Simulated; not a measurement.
# ThIn3 (AuCu3 type): the equilibrium volume

Aim: the volume at which the pressure of ThIn3 (AuCu3 type) vanishes.

Program: an electronic-structure code. Level of theory: DFT PBE, scalar-relativistic, plane waves, PAW. These are calculated values, not measurements.

## Step 1: The structure to begin with

The structure is cubic, space group Pm-3m (No. 221). Conventional cell: a = 5.112 Å, b = 5.112 Å, c = 5.112 Å, α = 90.00°, β = 90.00°, γ = 90.00°. Around Th (site symmetry m-3m) lie 12 In at 3.61 Å. In (site symmetry 4/mmm) is surrounded by 4 Th at 3.61 Å and 8 In at 3.61 Å.

Structure file:

```xyz
4
Lattice="5.1122 0.0000 0.0000 0.0000 5.1122 0.0000 0.0000 0.0000 5.1122" Properties=species:S:1:pos:R:3 pbc="T T T"
Th    0.0000    0.0000    0.0000
In    0.0000    2.5561    2.5561
In    2.5561    2.5561    0.0000
In    2.5561    0.0000    2.5561
```

## Step 2: The first run

input.yaml reads:

```yaml
crystal:
  lattice:
    - [5.1121677863, 0.0, 0.0]
    - [0.0, 5.1121677863, 0.0]
    - [0.0, 0.0, 5.1121677863]
  atoms:
    - { symbol: Th, position: [0.0, 0.0, 0.0] }
    - { symbol: In, position: [0.0, 0.5, 0.5] }
    - { symbol: In, position: [0.5, 0.5, 0.0] }
    - { symbol: In, position: [0.5, 0.0, 0.5] }
basis:
  ecutwfc: 420
  ecutrho_ratio: 4
kpoints:
  mp_grid: { grid: [6, 6, 6] }
hamiltonian:
  xc: pbe
scf:
  occupations: { method: gaussian, width: 0.05 }
output:
  forces: true
  stress: true
  eigenvalues: true
```

Command:

```
> dft run input.yaml --threads 8 --pin off --max-ram 12288MiB --backend cpu --events-out ev --progress --plain --runs-dir out
```

What it wrote, shortened:

```text
Warning: RAYON_NUM_THREADS=8 ignored (pool sized by the plan → 8); use --threads N
[...]
Pseudopotentials: kind: paw
Pseudopotential: Th, paw, valence charge 12, recommended cutoff 420 eV (normal), Th.paw
Pseudopotential: In, paw, valence charge 13, recommended cutoff 420 eV (normal), In.paw
Functional definition: PBE
[...]
Crystal: 4 atoms, lattice volume = 133.603 Å³
Basis set: ecut = 420 eV, 2553 PW (Γ), exchange–correlation on 72×72×72 points (8 copies of the dense FFT grid, shifted against one another)
Bands: 31, of which v1, the nominal top of the filled ones, is band 26 counted from 1 (25 counted from 0)
Symmetry: 48 space group operations
Space group: Pm-3m (ITA 221), of the structure as read, at distance tolerance 5.1e-5 Å
k-points: 20 of 216
[...]
SCF iter   1: F=—  HF=-30027.745110 eV  |F-HF|=—  |Δ(HF+E_count)|=         —  Δρ=1.48e-3  dr2=3.72e-3  ethr=1.77e-3  ⟨swp⟩=5.8  Hψ=2376  notcnv=0
[...]
SCF iter   6: F=-30027.743233 eV  HF=-30027.743233 eV  |F-HF|=3.18e-8  |Δ(HF+E_count)|=   2.10e-7  Δρ=7.83e-6  dr2=5.87e-8  ethr=1.96e-10  ⟨swp⟩=6.5  Hψ=3062  notcnv=0
[...]
SCF converged after 6 iterations
Free energy (F): -30027.743233 eV
[...]
E sigma→0 (E₀):  -30027.740621 eV
Entropy (-TS):   -0.005224 eV (-1.306 meV/atom)
Fermi energy:    9.343721 eV
[...]
--- Forces (eV/Å), atoms counted from 1 ---
  atom   1  Th    -0.00000000     0.00000000    -0.00000000
  atom   2  In     0.00000000     0.00000000     0.00000000
  atom   3  In    -0.00000000     0.00000000     0.00000000
  atom   4  In    -0.00000000    -0.00000000    -0.00000000
[...]
--- Stress (GPa, compression-positive) ---
       -8.519741       0.000000       0.000000
       -0.000000      -8.519741      -0.000000
        0.000000       0.000000      -8.519741
  P = ⅓ Tr σ = -8.5197 GPa (-85.197 kbar)
--- Band table (eV; the first three rows and the last of 20) ---
[...]
```

Run time: 2 s. Hardware: 8 threads of Arm Neoverse N1, shared host; peak memory 0.64 GiB.

This gives: volume 33.401 Å³/atom, pressure -8.52 GPa, metallic.

## Step 3: Next volume: 31.731 Å³/atom

input.yaml: that of step 2 with these lines changed.

```diff
@@ -2,5 +2,5 @@
   lattice:
-    - [5.1121677863, 0.0, 0.0]
-    - [0.0, 5.1121677863, 0.0]
-    - [0.0, 0.0, 5.1121677863]
+    - [5.0255041325, 0.0, 0.0]
+    - [0.0, 5.0255041325, 0.0]
+    - [0.0, 0.0, 5.0255041325]
   atoms:
```

Command:

```
> dft run input.yaml --threads 8 --pin off --max-ram 12288MiB --backend cpu --events-out ev --progress --plain --runs-dir out
```

What it wrote, shortened:

```text
Warning: RAYON_NUM_THREADS=8 ignored (pool sized by the plan → 8); use --threads N
[...]
Pseudopotentials: kind: paw
Pseudopotential: Th, paw, valence charge 12, recommended cutoff 420 eV (normal), Th.paw
Pseudopotential: In, paw, valence charge 13, recommended cutoff 420 eV (normal), In.paw
Functional definition: PBE
[...]
Crystal: 4 atoms, lattice volume = 126.923 Å³
Basis set: ecut = 420 eV, 2517 PW (Γ), exchange–correlation on 72×72×72 points (8 copies of the dense FFT grid, shifted against one another)
Bands: 31, of which v1, the nominal top of the filled ones, is band 26 counted from 1 (25 counted from 0)
Symmetry: 48 space group operations
Space group: Pm-3m (ITA 221), of the structure as read, at distance tolerance 5.0e-5 Å
k-points: 20 of 216
[...]
SCF iter   1: F=—  HF=-30028.078781 eV  |F-HF|=—  |Δ(HF+E_count)|=         —  Δρ=1.36e-3  dr2=2.37e-3  ethr=1.77e-3  ⟨swp⟩=6.0  Hψ=2482  notcnv=0
[...]
the search or the solves at the SCF's close seem to have found levels that the self-consistency loop had missed (the run counts 1). By its estimate they hold under 1e-12 electrons; where the run keeps them, the occupations were computed again with them
[...]
SCF converged after 7 iterations
Free energy (F): -30028.077520 eV
[...]
E sigma→0 (E₀):  -30028.075373 eV
Entropy (-TS):   -0.004294 eV (-1.074 meV/atom)
Fermi energy:    9.987992 eV
[...]
--- Forces (eV/Å), atoms counted from 1 ---
  atom   1  Th    -0.00000000     0.00000000     0.00000000
  atom   2  In     0.00000000    -0.00000000     0.00000000
  atom   3  In     0.00000000     0.00000000     0.00000000
  atom   4  In    -0.00000000    -0.00000000    -0.00000000
[...]
--- Stress (GPa, compression-positive) ---
       -7.435723       0.000000       0.000000
        0.000000      -7.435723       0.000000
        0.000000       0.000000      -7.435723
  P = ⅓ Tr σ = -7.4357 GPa (-74.357 kbar)
--- Band table (eV; the first three rows and the last of 20) ---
[...]
```

Wall time 2.4 s (8 threads of Arm Neoverse N1, shared host); peak memory 0.65 GiB.

Read off: volume 31.731 Å³/atom, pressure -7.44 GPa, metallic.

## Step 4: Volume 30.144 Å³/atom

input.yaml: that of step 3 with these lines changed.

```diff
@@ -2,5 +2,5 @@
   lattice:
-    - [5.0255041325, 0.0, 0.0]
-    - [0.0, 5.0255041325, 0.0]
-    - [0.0, 0.0, 5.0255041325]
+    - [4.940309638, 0.0, 0.0]
+    - [0.0, 4.940309638, 0.0]
+    - [0.0, 0.0, 4.940309638]
   atoms:
```

Command:

```
> dft run input.yaml --threads 8 --pin off --max-ram 12288MiB --backend cpu --events-out ev --progress --plain --runs-dir out
```

What it wrote, shortened:

```text
Warning: RAYON_NUM_THREADS=8 ignored (pool sized by the plan → 8); use --threads N
[...]
Pseudopotentials: kind: paw
Pseudopotential: Th, paw, valence charge 12, recommended cutoff 420 eV (normal), Th.paw
Pseudopotential: In, paw, valence charge 13, recommended cutoff 420 eV (normal), In.paw
Functional definition: PBE
[...]
Crystal: 4 atoms, lattice volume = 120.576 Å³
Basis set: ecut = 420 eV, 2373 PW (Γ), exchange–correlation on 72×72×72 points (8 copies of the dense FFT grid, shifted against one another)
Bands: 31, of which v1, the nominal top of the filled ones, is band 26 counted from 1 (25 counted from 0)
Symmetry: 48 space group operations
Space group: Pm-3m (ITA 221), of the structure as read, at distance tolerance 4.9e-5 Å
k-points: 20 of 216
[...]
SCF iter   1: F=—  HF=-30028.343691 eV  |F-HF|=—  |Δ(HF+E_count)|=         —  Δρ=1.27e-3  dr2=1.49e-3  ethr=1.77e-3  ⟨swp⟩=6.1  Hψ=2532  notcnv=0
[...]
SCF iter   7: F=-30028.343418 eV  HF=-30028.343418 eV  |F-HF|=1.96e-9  |Δ(HF+E_count)|=   2.80e-8  Δρ=1.84e-6  dr2=3.88e-9  ethr=1.96e-10  ⟨swp⟩=7.0  Hψ=2257  notcnv=0
[...]
SCF converged after 7 iterations
Free energy (F): -30028.343418 eV
[...]
E sigma→0 (E₀):  -30028.340972 eV
Entropy (-TS):   -0.004892 eV (-1.223 meV/atom)
Fermi energy:    10.665781 eV
[...]
--- Forces (eV/Å), atoms counted from 1 ---
  atom   1  Th    -0.00000000    -0.00000000     0.00000000
  atom   2  In     0.00000000     0.00000000    -0.00000000
  atom   3  In     0.00000000     0.00000000    -0.00000000
  atom   4  In     0.00000000    -0.00000000     0.00000000
[...]
--- Stress (GPa, compression-positive) ---
       -5.897954       0.000000       0.000000
        0.000000      -5.897954       0.000000
        0.000000       0.000000      -5.897954
  P = ⅓ Tr σ = -5.8980 GPa (-58.980 kbar)
--- Band table (eV; the first three rows and the last of 20) ---
[...]
```

It took 1.9 s on 8 threads of Arm Neoverse N1, shared host; peak memory 0.63 GiB.

In short: volume 30.144 Å³/atom, pressure -5.90 GPa, metallic.

## Step 5: Next volume: 28.828 Å³/atom

input.yaml: that of step 4 with these lines changed.

```diff
@@ -2,5 +2,5 @@
   lattice:
-    - [4.940309638, 0.0, 0.0]
-    - [0.0, 4.940309638, 0.0]
-    - [0.0, 0.0, 4.940309638]
+    - [4.8673475205, 0.0, 0.0]
+    - [0.0, 4.8673475205, 0.0]
+    - [0.0, 0.0, 4.8673475205]
   atoms:
```

Command:

```
> dft run input.yaml --threads 8 --pin off --max-ram 12288MiB --backend cpu --events-out ev --progress --plain --runs-dir out
```

What it wrote, shortened:

```text
Warning: RAYON_NUM_THREADS=8 ignored (pool sized by the plan → 8); use --threads N
[...]
Pseudopotentials: kind: paw
Pseudopotential: Th, paw, valence charge 12, recommended cutoff 420 eV (normal), Th.paw
Pseudopotential: In, paw, valence charge 13, recommended cutoff 420 eV (normal), In.paw
Functional definition: PBE
[...]
Crystal: 4 atoms, lattice volume = 115.313 Å³
Basis set: ecut = 420 eV, 2301 PW (Γ), exchange–correlation on 72×72×72 points (8 copies of the dense FFT grid, shifted against one another)
Bands: 31, of which v1, the nominal top of the filled ones, is band 26 counted from 1 (25 counted from 0)
Symmetry: 48 space group operations
Space group: Pm-3m (ITA 221), of the structure as read, at distance tolerance 4.9e-5 Å
k-points: 20 of 216
[...]
SCF iter   1: F=—  HF=-30028.509351 eV  |F-HF|=—  |Δ(HF+E_count)|=         —  Δρ=1.27e-3  dr2=1.22e-3  ethr=1.77e-3  ⟨swp⟩=6.1  Hψ=2603  notcnv=0
[...]
SCF iter   6: F=-30028.509737 eV  HF=-30028.509737 eV  |F-HF|=3.35e-9  |Δ(HF+E_count)|=   1.37e-7  Δρ=5.01e-6  dr2=4.51e-8  ethr=1.96e-10  ⟨swp⟩=7.9  Hψ=2772  notcnv=0
[...]
SCF converged after 6 iterations
Free energy (F): -30028.509737 eV
[...]
E sigma→0 (E₀):  -30028.506677 eV
Entropy (-TS):   -0.006121 eV (-1.530 meV/atom)
Fermi energy:    11.289433 eV
[...]
--- Forces (eV/Å), atoms counted from 1 ---
  atom   1  Th    -0.00000000     0.00000000     0.00000000
  atom   2  In     0.00000000     0.00000000    -0.00000000
  atom   3  In     0.00000000     0.00000000    -0.00000000
  atom   4  In     0.00000000    -0.00000000    -0.00000000
[...]
--- Stress (GPa, compression-positive) ---
       -4.144101       0.000000       0.000000
        0.000000      -4.144101       0.000000
        0.000000       0.000000      -4.144101
  P = ⅓ Tr σ = -4.1441 GPa (-41.441 kbar)
--- Band table (eV; the first three rows and the last of 20) ---
[...]
```

It took 1.8 s on 8 threads of Arm Neoverse N1, shared host; peak memory 0.62 GiB.

This gives: volume 28.828 Å³/atom, pressure -4.14 GPa, no gap.

## Step 6: The way to zero pressure

| step | level | mesh | relaxed | volume (Å³/atom) | pressure (GPa) |
| --- | --- | --- | --- | --- | --- |
| 2 | PBE | 6×6×6 | nothing | 33.401 | -8.52 |
| 3 | PBE | 6×6×6 | nothing | 31.731 | -7.44 |
| 4 | PBE | 6×6×6 | nothing | 30.144 | -5.90 |
| 5 | PBE | 6×6×6 | nothing | 28.828 | -4.14 |

The cell before and after:

| cell as typed | before | after | change |
| --- | --- | --- | --- |
| a (Å) | 5.112 | 4.867 | -4.8 % |
| b (Å) | 5.112 | 4.867 | -4.8 % |
| c (Å) | 5.112 | 4.867 | -4.8 % |
| volume (Å³/atom) | 33.401 | 28.828 | -13.7 % |
| shortest distance (Å) | 3.615 | 3.442 | -4.8 % |
| space group | Pm-3m | Pm-3m | same |

## Step 7: What came out

| quantity | value |
| --- | --- |
| volume | 28.828 Å³/atom |
| pressure | -4.14 GPa |
| conventional cell | a = 4.867 Å, b = 4.867 Å, c = 4.867 Å, α = 90.00°, β = 90.00°, γ = 90.00° |
| gap on the mesh | none (metal) |

From the first run shown, the volume went from 33.40 to 28.83 Å³/atom (-13.7 %) in 4 runs. The pressure is still -4.14 GPa there, so this is not yet the equilibrium volume. Spin–orbit coupling is left out, though the cell holds Th; in elements this heavy it can shift levels and gaps by tenths of an eV.
